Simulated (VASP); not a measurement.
TiAs:

```
Ti As
1.0
     3.59414    0.00000    0.00000
     0.00000    3.59414    0.00000
     0.00000    0.00000    5.34999
Ti As
2 2
Direct
  0.00000 0.50000 0.69294
  0.50000 0.00000 0.30706
  0.00000 0.50000 0.20824
  0.50000 0.00000 0.79176
```

The cell was built by a generator and needn't be a form met in nature.

| Item | Value |
| --- | --- |
| Program | VASP 6.6.1 |
| Task | relaxation of cell and atoms |
| Functional | PBEsol |
| Potentials or basis | VASP PAW PBE potentials, release 64 (Ti_sv, As) |
| Cutoff | 600 eV |
| k mesh | 5 × 5 × 4 |
| Occupations | fermi-dirac, width 0.05 eV |
| Spin | no spin polarisation |
| Hubbard terms | Ti d U = 6 eV |

At the start: pressure 3.3 GPa; volume 17.28 Å³/atom.

Task: Where does the relaxation end?

Result: Over 19 steps the energy falls by 5.7 meV/atom and the volume is 17.69 Å³/atom (+2.4 %); space group P4/nmm (No. 129, to 0.05 Å).

Step by step:
```tsv
step	energy change (eV)	largest force (eV/Å)	pressure (GPa)	volume (Å³)
1	0.0000	0.0892	3.28	69.11
2	-0.0015	0.1156	-2.81	72.71
3	-0.0184	0.0933	-0.01	70.90
4	-0.0184	0.0920	-0.05	70.94
5	-0.0191	0.0548	-0.06	70.96
6	-0.0195	0.0515	-0.05	70.98
7	-0.0195	0.0580	-0.04	70.99
8	-0.0201	0.0607	0.02	70.95
9	-0.0205	0.0639	0.15	70.87
10	-0.0208	0.0569	0.11	70.90
11	-0.0213	0.0404	-0.10	70.98
12	-0.0210	0.0202	-0.51	71.15
13	-0.0214	0.0290	-0.24	71.04
14	-0.0222	0.0343	-0.10	70.91
15	-0.0226	0.0440	0.12	70.73
16	-0.0228	0.0222	-0.01	70.78
17	-0.0228	0.0188	-0.06	70.80
18	-0.0228	0.0151	-0.07	70.81
19	-0.0229	0.0029	-0.03	70.74
```

Final structure:
```
CELL_PARAMETERS angstrom
3.60615 0.00000 0.00000
0.00000 3.60615 0.00000
0.00000 0.00000 5.44011
ATOMIC_POSITIONS crystal
Ti 0.00000 0.50000 0.68469
Ti 0.50000 0.00000 0.31531
As 0.00000 0.50000 0.20221
As 0.50000 0.00000 0.79779
```

Caveat: the PAW data sets were made with another functional, which shifts forces and pressure a little; U without spin polarisation on a metal has little footing; the U is typed as a test and isn't derived for this compound.

Time and hardware: the PBEsol+U cell relaxation behind this (4 atoms in its input) needed 13 min on one MPI rank of Intel Xeon Platinum 8488C (Sapphire Rapids). Command: `mpirun -np 1 vasp_std > vasp.out`. The host was shared with other jobs.
